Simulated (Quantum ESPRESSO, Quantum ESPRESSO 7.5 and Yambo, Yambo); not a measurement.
**Excitons of KF (Carobbiite): kernels and approximations**

Wanted: excitons and ε₂ of KF (Carobbiite), with cost.

Calculated with Quantum ESPRESSO 7.5 and Yambo 5.3.0; PBE and many-body steps on it, plane waves.

## 1. Set-up

Symmetry: Fm-3m, No. 225, cubic system. Conventional cell: a = 5.344 Å, b = 5.344 Å, c = 5.344 Å, α = 90.00°, β = 90.00°, γ = 90.00°. K has 6 F at 2.67 Å nearest. F has 6 K at 2.67 Å nearest. Farther neighbours and most contacts between anions are not listed.

The cell and positions come from the Crystallography Open Database and are kept as given unless a step says otherwise.

## 2. Empty states on the mesh, 4×4×4 mesh, 94 bands

This step: Quantum ESPRESSO 7.5; DFT, PBE, plane waves, norm-conserving pseudopotentials.

The sums over transitions need many empty states on a uniform mesh; this step solves for them.

The input, pw.in:

```
&control
  calculation = 'nscf'
  prefix = 'x'
  outdir = 'o'
  pseudo_dir = 'pseudo'
/
&system
  ibrav = 0
  nat = 2
  ntyp = 2
  ecutwfc = 72.0
  nbnd = 94
  force_symmorphic = .true.
/
&electrons
  conv_thr = 1e-9
  electron_maxstep = 80
  diago_full_acc = .true.
  diago_thr_init = 5e-6
/
ATOMIC_SPECIES
  K 39.098 K.upf
  F 18.998 F.upf
CELL_PARAMETERS angstrom
  -0.0000000000 2.6718500000 2.6718500000
  2.6718500000 -0.0000000000 2.6718500000
  2.6718500000 2.6718500000 0.0000000000
ATOMIC_POSITIONS crystal
  K 0.0000000000 0.0000000000 0.0000000000
  F 0.5000000000 0.5000000000 0.5000000000
K_POINTS automatic
  4 4 4 0 0 0
```

Started as:

```sh
$ OMP_NUM_THREADS=1 mpirun -n 4 pw.x -nk 4 -in pw.in > pw.out
```

Output:

```text
Program PWSCF v.7.5 starts

     This program is part of the open-source Quantum ESPRESSO suite
     for quantum simulation of materials; please cite
         "P. Giannozzi et al., J. Phys.:Condens. Matter 21 395502 (2009);
         "P. Giannozzi et al., J. Phys.:Condens. Matter 29 465901 (2017);
         "P. Giannozzi et al., J. Chem. Phys. 152 154105 (2020);
     in publications or presentations arising from this work. More details at

     Atomic positions and unit cell read from directory:
     o/x.save/

     Message from routine setup:
[...]
k =-0.3536-0.3536 0.3536 (  2638 PWs)   bands (ev):

[...]
78.1755  81.0804  82.4950  82.4950  83.0432  84.8838  84.8838  85.6328
    85.6328  86.5875  86.5875  88.5619  89.5237  89.5237  91.7303  93.8086
    93.9224  94.3650  94.3650  96.7400  96.7400  97.3270

          k = 0.3536 0.0000 0.0000 (  2650 PWs)   bands (ev):

     [... further k-points ...]

     highest occupied, lowest unoccupied level (ev):     1.5366    7.7360

     XML data file, pseudopotentials, collected wavefunctions

=------------------------------------------------------------------------------=
   JOB DONE.
=------------------------------------------------------------------------------=
```

It took 5.4 s on 4 MPI ranks of Arm Neoverse V1, shared host; peak memory 0.27 GiB; 21 s of CPU time.

Numbers from this step:

| Quantity | Value |
| --- | --- |
| gap | 6.199 eV |
| k of the valence top | 0, 0, 0 |
| k of the conduction bottom | 0, 0, 0 |
| least direct gap | 6.199 eV |
| k points computed | 8 |
| lowest point of the top converged band, above the valence top | 93.7997 eV |

On this mesh the gap is 6.199 eV.

The density comes from a self-consistent run that is not shown.

## 3. Conversion and set-up

This step: Yambo 5.3.0; conversion and set-up on PBE, plane waves, norm-conserving pseudopotentials.

The states are converted to the many-body program's format and the q mesh is built.

Started as:

```sh
$ (cd o/x.save; p2y > p2y.log; mv SAVE ../..); yambo > setup.log
```

Output:

```text
 Yambo, version 5.3.0

 [02] CORE Variables Setup
 =========================

  [02.01] Unit cells
  ==================

  Cell kind             :  FCC
  Atoms in the cell     :  K  F
  number of K  atoms    :  1
  number of F  atoms    :  1

  List of atomic masses
  Mass of K     :  39.09800
  Mass of F     :  18.99800

  List of atomic coordinates    : [cc]
  K1       :  0.000000  0.000000  0.000000  order 1
  F1       :  5.049065  5.049065  5.049065  order 2

  Alat factors          :  5.049065  5.049065  5.049065 [a.u.]
  Direct lattice volume :  257.4322 [a.u.]
[...]
==========================================

 IBZ Q-points                                      :   8
 BZ  Q-points                                      :   64

 K/Q-points units:
 rlu = crystal or reduced units; cc = cartesian coordinates; iku = interal k-units

 Q [1]          [rlu]:  0.000000  0.000000  0.000000
 Q [2]          [rlu]:  0.16981E-17  0.16981E-17  0.25000
 Q [3]          [rlu]: -0.33962E-17 -0.33962E-17 -0.50000
[...]
Q [7]          [rlu]: -0.14871E-18 -0.50000     -0.50000
 Q [8]          [rlu]:  0.250000 -0.500000 -0.250000

  [03.01] X indexes
  =================

   [03.01.01] Sigma indexes
   ========================

 [06] Game Over & Game summary
```

## 4. Screening and self-energy, 4×4×4 mesh, 94 bands, screening to 163.3 eV

Now the one-shot GW correction: screening in the RPA, then the self-energy of the levels asked for.

This step: G0W0 on PBE, plane waves, norm-conserving pseudopotentials.

The input, gw1.in:

```
HF_and_locXC
gw0
dyson
ppa
em1d
rim_cut
RandQpts= 1000000
RandGvec= 1 RL
EXXRLvcs= 72 Ry
VXCRLvcs= 288 Ry
Chimod= "HARTREE"
% BndsRnXp
 1 | 94 |
%
NGsBlkXp= 12 Ry
% LongDrXp
 1 | 1 | 1 |
%
% GbndRnge
 1 | 94 |
%
DysSolver= "n"
ExtendOut
PPAPntXp= 27.21138 eV
% QPkrange
 1 | 1 | 7 | 10 |
%
```

Started as:

```sh
$ OMP_NUM_THREADS=1 mpirun -n 4 yambo -F gw1.in -J gw1 -C gw1 > gw1.log
```

Output:

```text
 Yambo, version 5.3.0

 [02] CORE Variables Setup
 =========================

  [... cell, symmetries and grids as in the set-up ...]

  [02.05] Energies & Occupations
  ==============================

  [X] === General ===
  [X] Electronic Temperature                        :  0.000000  0.000000 [eV K]
  [X] Bosonic    Temperature                        :  0.000000  0.000000 [eV K]
  [X] Finite Temperature mode                       : no
  [X] El. density                                   :  0.41942E+24 [cm-3]
[...]
Sx RL components                                 :  2733

   QP @ state[ 1 ] K range                          :  1  1
   QP @ state[ 1 ] b range                          :   7  10
   GF energies kind                                 : Perdew, Burke & Ernzerhof(X)+Perdew, Burke & Ernzerhof(C)
   GF WF`s kind                                     : Perdew, Burke & Ernzerhof(X)+Perdew, Burke & Ernzerhof(C)
   Xs energies kind                                 : Perdew, Burke & Ernzerhof(X)+Perdew, Burke & Ernzerhof(C)
   Xs WF`s kind                                     : Perdew, Burke & Ernzerhof(X)+Perdew, Burke & Ernzerhof(C)

 [11] Game Over & Game summary
```

This step gave:

| Property | Result |
| --- | --- |
| G0W0 gap on the points computed | 9.539 eV |
| starting gap on the mesh | 6.199 eV |
| k of the valence top | 0, 0, 0 |
| k of the conduction bottom | 0, 0, 0 |
| least direct G0W0 gap on the computed points | 9.539 eV |

The gap on the mesh goes from 6.20 eV to 9.54 eV, a correction of +3.34 eV.

The gap opens by 3.340 eV; the next steps shift the empty bands rigidly by 3.340 eV.

## 5. Empty states on the mesh, 4×4×4 mesh, 16 bands

This step: Quantum ESPRESSO 7.5; DFT, PBE, plane waves, norm-conserving pseudopotentials.

Edit pw.in of step 2 so:

```diff
@@ -11,3 +11,3 @@
   ecutwfc = 72.0
-  nbnd = 94
+  nbnd = 16
   force_symmorphic = .true.
```

Started as:

```sh
$ OMP_NUM_THREADS=1 mpirun -n 4 pw.x -nk 4 -in pw.in > pw.out
```

Output:

```text
[banner, memory and clock lines left out]
Program PWSCF v.7.5 starts

     Atomic positions and unit cell read from directory:
     o/x.save/

     Message from routine setup:
     using ibrav=0 with symmetry is DISCOURAGED, use correct ibrav instead

     G-vector sticks info

     bravais-lattice index     =            0
     lattice parameter (alat)  =       7.1405  a.u.
     unit-cell volume          =     257.4322 (a.u.)^3
     number of atoms/cell      =            2
     number of atomic types    =            2
     number of electrons       =        16.00
[...]
k = 0.1768 0.1768-0.1768 (  2656 PWs)   bands (ev):

   -24.5312 -17.1056  -7.9659  -7.8464  -7.8464   1.1047   1.3606   1.3606
     9.2424  11.6470  12.9422  12.9422  14.4249  14.4249  19.9326  22.3522

          k =-0.3536-0.3536 0.3536 (  2638 PWs)   bands (ev):

   -24.4837 -17.1498  -8.1013  -7.8644  -7.8644   0.7526   1.1920   1.1920
    10.6248  12.1634  13.5857  13.5857  15.6961  15.6961  17.5281  19.9351

          k = 0.3536 0.0000 0.0000 (  2650 PWs)   bands (ev):

     [... further k-points ...]

     highest occupied, lowest unoccupied level (ev):     1.5366    7.7360

     XML data file, pseudopotentials, collected wavefunctions
```

Run time: 1.3 s. Hardware: 4 MPI ranks; peak memory 0.05 GiB; 5 s of CPU time.

Numbers from this step:

```
gap                                                           : 6.199 eV
k of the valence top                                          : 0, 0, 0
k of the conduction bottom                                    : 0, 0, 0
least direct gap                                              : 6.199 eV
k points computed                                             : 8
lowest point of the top converged band, above the valence top : 16.00 eV
```

On this mesh the gap is 6.199 eV.

## 6. Conversion and set-up

This step: Yambo 5.3.0; conversion and set-up on PBE, plane waves, norm-conserving pseudopotentials.

Started as:

```sh
$ (cd o/x.save; p2y > p2y.log; mv SAVE ../..); yambo > setup.log
```

Output:

```text
 Yambo, version 5.3.0

 [02] CORE Variables Setup
 =========================

  [02.01] Unit cells
  ==================

  Cell kind             :  FCC
  Atoms in the cell     :  K  F
  number of K  atoms    :  1
  number of F  atoms    :  1

  List of atomic masses
  Mass of K     :  39.09800
  Mass of F     :  18.99800

  List of atomic coordinates    : [cc]
  K1       :  0.000000  0.000000  0.000000  order 1
  F1       :  5.049065  5.049065  5.049065  order 2

  Alat factors          :  5.049065  5.049065  5.049065 [a.u.]
  Direct lattice volume :  257.4322 [a.u.]
[...]
==========================================

 IBZ Q-points                                      :   8
 BZ  Q-points                                      :   64

 K/Q-points units:
 rlu = crystal or reduced units; cc = cartesian coordinates; iku = interal k-units

 Q [1]          [rlu]:  0.000000  0.000000  0.000000
 Q [2]          [rlu]:  0.16981E-17  0.16981E-17  0.25000
 Q [3]          [rlu]: -0.33962E-17 -0.33962E-17 -0.50000
[...]
Q [7]          [rlu]: -0.14871E-18 -0.50000     -0.50000
 Q [8]          [rlu]:  0.250000 -0.500000 -0.250000

  [03.01] X indexes
  =================

   [03.01.01] Sigma indexes
   ========================

 [06] Game Over & Game summary
```

(Continued in part 2 of 4.)

[Paths, hosts, dates, memory and timing lines, banners, echoed tables and standing remarks are left out of the program output.]

[Logs are printed without paths, hosts, clocks, repeated set-up lines and the standing remarks that a program may print on its own settings, such as how far it seeks lower states.]

[Runs of the session that timed out or met a known fault of the program may be left out.]

[Hosts, paths, dates, database ids (printed as entryN), source tags and the programs' standing remarks are cut or masked in the printed files.]
